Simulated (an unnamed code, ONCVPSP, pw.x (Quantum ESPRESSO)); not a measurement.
Equation-of-state test of one ONCV potential (Zr)

Zr, optimised norm-conserving Vanderbilt (ONCV), made with ONCVPSP 4.0.1.1 (patched build) (LDA (Perdew-Wang 92), scalar-relativistic). Core [Ar] 3d10, reference 4s2 4p6 4d2 5s2. Waves: 4s+5s: rc 2.25 bohr, ncon 4, nbas 7, qcut 6.8 1/bohr, 2 projectors; 4p: rc 1.80 bohr, ncon 4, nbas 7, qcut 6.6 1/bohr, 2 projectors, debl 0.9 Ha; 4d: rc 2.00 bohr, ncon 4, nbas 8, qcut 4.3 1/bohr, 2 projectors, debl 2.7 Ha. Local part: polynomial inside 1.35 bohr (lpopt 2, dvloc0 -1 Ha). Core correction: polynomial model core, fcfact 0.65.

In the p channel the program set the typed energies aside and used -1.195, 0.250 Ha.

Atomic tests: cutoffs needed: 32 Ha and 57 Ha (the cutoffs (Ha) at which the residual kinetic energy of the hardest occupied pseudo-wave falls to 1 and 0.1 mHa per electron); ghost test: no bound ghost flagged; no localised positive-energy state flagged; largest excitation error: -8.6 meV (all-electron minus pseudo) for 4s2 4p6 4d2 5s0, out of 4 test configurations.

Crystal test: bcc Zr in pw.x 7.5, no spin, 13³ k-points, Fermi–Dirac smearing 0.01 Ry, cutoffs 135/540 Ry. The reference is all-electron LAPW (unnamed code) with the same functional, mesh and smearing; V0 and B0 come from Birch–Murnaghan fits to the pressures at five volumes. Errors are pseudo minus all-electron; Δ is the rms difference of the E(V) curves that follow from these fits, minima aligned, over ±6 % about the mean V0. Mesh and smearing are coarse, so the numbers serve the comparison and aren't converged zero-temperature values; the lattice is a test structure that the element need not adopt.

All-electron: a0 = 3.490 Å (V0 = 21.25 Å³/atom), B0 = 97.9 GPa.

Q: How far does the potential miss the all-electron equation of state?

A: mean pressure error (GPa): +0.07; a0 (Å): 3.491; a0 error (%): +0.02; B0 error (%): -0.2; Δ (meV/atom): 0.3.

| V (Å³/atom) | P all-electron (GPa) | P pseudo (GPa) |
| --- | --- | --- |
| 20.279 | 4.95 | 5.03 |
| 20.812 | 2.12 | 2.19 |
| 21.346 | -0.43 | -0.36 |
| 21.880 | -2.72 | -2.65 |
| 22.413 | -4.78 | -4.71 |

Q: At the middle volume, how do free energy and pressure move when the wave cutoff is lowered (ecutrho kept at four times it)?

A:

```csv
cutoff (Ry),shift of F (meV/atom),shift of P (GPa)
61,+64.4,-0.42
81,+41.2,+0.13
108,+10.7,-0.64
```

The run at the middle volume (84 k-points, 7 iterations) took about 1.9 min on one core of a shared host (Neoverse-N1, 64 threads, 124 GiB, load 55).
